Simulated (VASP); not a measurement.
# LiF: RPA pressure from two volumes

LiF, Pm-3m (no. 221), 2 atoms in the cell. PBE, RPA total energies; PAW potentials F_GW, Li_sv_GW (PBE set).

k mesh of the exchange step: 10 × 10 × 10; Volumes (share of the given one): 0.97, 1.03; Procedure: DFT and exact exchange, then all-in-one ACFDT.

## Input

INCAR.step1:
```
SYSTEM = LiF
ALGO = Normal
EDIFF = 1E-8
ENCUT = 800
GGA = PE
ISMEAR = 0
KPAR = 4
LASPH = .True.
LCHARG = .False.
LREAL = .False.
LWAVE = .True.
PREC = Accurate
SIGMA = 0.05
```

INCAR.step2:
```
SYSTEM = LiF
AEXX = 1.0
AGGAC = 0.0
ALDAC = 0.0
ALGO = Eigenval
EDIFF = 1E-8
ENCUT = 800
GGA = PE
HFRCUT = -1
ISMEAR = 0
KPAR = 4
LASPH = .True.
LCHARG = .False.
LHFCALC = .True.
LREAL = .False.
LWAVE = .False.
NELM = 1
PREC = Accurate
PRECFOCK = Fast
SIGMA = 0.05
```

INCAR.step3:
```
SYSTEM = LiF
ALGO = ACFDT
EDIFF = 1E-8
ENCUT = 800
ESF_SPLINES = .True.
GGA = PE
ISMEAR = 0
LASPH = .True.
LCHARG = .False.
LREAL = .False.
LWAVE = .False.
NOMEGA = 16
PREC = Accurate
PRECFOCK = Fast
SIGMA = 0.05
```

KPOINTS.step1:
```
Automatic mesh
0
Gamma
  10 10 10
  0 0 0
```

KPOINTS.step3:
```
Automatic mesh
0
Gamma
  3 3 3
  0 0 0
```

POSCAR.step1:
```
LiF
1.0
    2.5336773636      0.0000000000      0.0000000000
    0.0000000000      2.5336773636      0.0000000000
    0.0000000000      0.0000000000      2.5336773636
F Li
1 1
Direct
    0.5000000000      0.5000000000      0.5000000000
    0.0000000000      0.0000000000      0.0000000000
```

POSCAR.step4:
```
LiF
1.0
    2.5848765591      0.0000000000      0.0000000000
    0.0000000000      2.5848765591      0.0000000000
    0.0000000000      0.0000000000      2.5848765591
F Li
1 1
Direct
    0.5000000000      0.5000000000      0.5000000000
    0.0000000000      0.0000000000      0.0000000000
```

Commands (each step's output is kept before the next begins):
```
cat potpaw_PBE.64/F_GW/POTCAR potpaw_PBE.64/Li_sv_GW/POTCAR > POTCAR
cp INCAR.step1 INCAR
cp KPOINTS.step1 KPOINTS
cp POSCAR.step1 POSCAR
mpirun -np 4 vasp_std > vasp.out
cp INCAR.step2 INCAR
mpirun -np 4 vasp_std > vasp.out
rm WAVECAR CHG
cp INCAR.step3 INCAR
cp KPOINTS.step3 KPOINTS
mpirun -np 4 vasp_std > vasp.out
rm WAVECAR CHG
cp INCAR.step1 INCAR
cp KPOINTS.step1 KPOINTS
cp POSCAR.step4 POSCAR
mpirun -np 4 vasp_std > vasp.out
cp INCAR.step2 INCAR
mpirun -np 4 vasp_std > vasp.out
rm WAVECAR CHG
cp INCAR.step3 INCAR
cp KPOINTS.step3 KPOINTS
mpirun -np 4 vasp_std > vasp.out
```

## Result

- RPA pressure (GPa): -2.9
- Volumes (Å³/atom): 8.133, 8.636
- Energy, smaller less larger volume (meV/atom): -8.9
- Pressure with exact exchange and no correlation (GPa): -3.6
- Pressure from correlation alone (GPa): 0.7
- Pressure in PBE (GPa): 0.1

The pressure is the energy difference between the two volumes (0.97 and 1.03 of the given one) over their difference.

Limits: this is another structure than the stable one of the compound.

VASP 6.6.1 took 431 s on 4 cores (Intel Xeon Platinum 8259CL @ 2.50GHz (Skylake/Cascade Lake)), a shared host.
